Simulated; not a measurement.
V3Hg, a cell with some sites substituted

```
CELL_PARAMETERS angstrom
5.00264 -0.02583 -0.07868
-0.02583 4.86545 -0.00109
-0.07868 -0.00109 4.89789
ATOMIC_POSITIONS crystal
Hg 0.00537 0.98946 0.01259
V 0.51405 0.98935 0.51289
V 0.99126 0.49176 0.50343
V 0.53299 0.45070 0.02388
```

Single point with LDA, non-collinear spin. Cutoff 420 eV, PAW datasets, 4×4×4 (shifted by 0, 0.5, 0 steps) k mesh, fermi-dirac filling (width 0.1 eV).

Magnetic state (reached from a saved solution, and it need not be the lowest): V2 along (1.00, -0.01, 0.00), V3 along (-0.51, 0.86, 0.00), V4 along (-0.48, -0.88, 0.00).

**Question.** Which element gives electrons and which takes them?

**Answer.** Bader charges in e: V +0.27, Hg -0.80. In the mean V gives up most and Hg takes most.

**Question.** How large are the moments?

**Answer.** V2 3.07, V3 3.08, V4 3.05 μB of spin moment in Bader basins; net size 0.06 μB a cell.

**Question.** What does the stress say?

**Answer.** The pressure is -17.9 GPa (compression positive), so with the atoms held at these fractions the cell would first shrink.

**Question.** Which atom feels the largest force, and which way?

**Answer.** The largest is on V3: 0.30 eV/Å, components (-0.26, -0.12, -0.07). It makes 37° with the line to a nearest neighbour, V4 at 3.23 Å, pointing towards it.

**Question.** Metal or insulator?

**Answer.** It is a metal, with about 10 states/eV a cell as the mean within 0.25 eV of the Fermi level, mostly V d (90 %).

Origin: a cell with some sites substituted, so it need not be a known compound. Caveats: the k mesh is coarse if the cell is a metal; atoms or cell far from equilibrium.

The run behind this (4 atoms in its input) needed 73 s (wall time) on 2 threads (processor not recorded). Command: `dft run input.yaml --threads 2 --pin off --max-ram 5120MiB --backend cpu --events-out ev --progress --plain --runs-dir out`. The program was a development build.
